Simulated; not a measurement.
**A trial form of Sb₇S**

Method: DFT PBE, scalar-relativistic, plane waves, PAW. Cutoff 420 eV, Gaussian smearing, Γ-centred meshes. Cell and atoms relax first on a coarse mesh, the cell is then made exact in the group found at 0.06 to 0.08 Å, and last on a converged mesh; the steps can't lower the symmetry of their start. No spin polarisation.

This trial cell of Sb₇S was written down by chemical analogy (R-3m, No. 166). Its size is a guess.

```
Sb S
1.0
     4.25000    2.45374    7.13333
    -4.25000    2.45374    7.13333
     0.00000   -4.90748    7.13333
Sb S
14 2
Direct
  0.61680 0.11680 0.11680
  0.38320 0.88320 0.38320
  0.11680 0.11680 0.61680
  0.61680 0.61680 0.61680
  0.88320 0.38320 0.38320
  0.11680 0.61680 0.11680
  0.38320 0.38320 0.88320
  0.11680 0.61680 0.61680
  0.88320 0.88320 0.38320
  0.38320 0.38320 0.38320
  0.61680 0.11680 0.61680
  0.88320 0.38320 0.88320
  0.61680 0.61680 0.11680
  0.38320 0.88320 0.88320
  0.88320 0.88320 0.88320
  0.11680 0.11680 0.11680
```

Formation energies are uncorrected and refer to the elements' standard structures at the same level.

Task: What does it relax into?

Result: The symmetry stays R-3m (No. 166). The volume per atom grows by 9.2 %, from 27.9 to 30.5 Å³. The shortest distance goes from 2.84 Å (Sb–S and Sb–Sb) to 2.71 Å (Sb–S). Conventional cell: a = 8.696 Å, c = 22.319 Å. Sb on a site of symmetry m is surrounded by 1 S at 2.71 Å, 2 Sb at 2.96 Å and 3 Sb at 3.31–3.37 Å; Sb on a second site of symmetry m has 3 Sb at 2.96 Å, 2 Sb at 3.31 Å and 1 S at 3.59 Å; Sb on a site of symmetry 3m is surrounded by 3 Sb at 2.96 Å and 3 Sb at 3.37 Å; S is surrounded by 3 Sb at 2.71 Å and 3 Sb at 3.59 Å.

```
Sb S
1.0
     4.34814    2.51040    7.43957
    -4.34814    2.51040    7.43957
     0.00000   -5.02080    7.43957
Sb S
14 2
Cartesian
  2.2031 1.2720 6.3422
  -2.1945 1.2670 12.2235
  0.0000 -2.5440 6.3422
  0.0000 0.0000 13.7609
  2.1945 1.2670 12.2235
  -2.2031 1.2720 6.3422
  0.0000 -2.5340 12.2235
  -2.1945 -1.2670 10.0952
  0.0000 2.5440 15.9765
  0.0000 0.0000 8.5578
  2.1945 -1.2670 10.0952
  2.2031 -1.2720 15.9765
  0.0000 2.5340 10.0952
  -2.2031 -1.2720 15.9765
  0.0000 0.0000 20.1293
  0.0000 0.0000 2.1894
```

Task: Give its energy and gap.

Result: The formation energy is +0.05 eV/atom. The gap on the 6×6×6 mesh of the 16-atom cell is 0 eV (a metal).

A positive value: parting into the elements would lower its energy.

The last run used Gaussian smearing of 0.10 eV. These runs have no spin–orbit coupling, which can matter for Sb. The reference form of S is held partly by dispersion forces, which this level lacks. A structure relaxed within its symmetry needn't be a true minimum.

Timing: of two of the runs behind this (PBE cell relaxation; inputs of 16 atoms), the shorter took 5.5 min of wall time and the longer 29 min, on one thread of Intel Xeon at 2.5 GHz (Skylake/Cascade Lake). Launch command: `dft run input.yaml --threads 1 --pin off --max-ram 2560MiB --backend cpu --events-out ev --progress --plain --runs-dir out`. The hosts were shared, and the program was a development build.
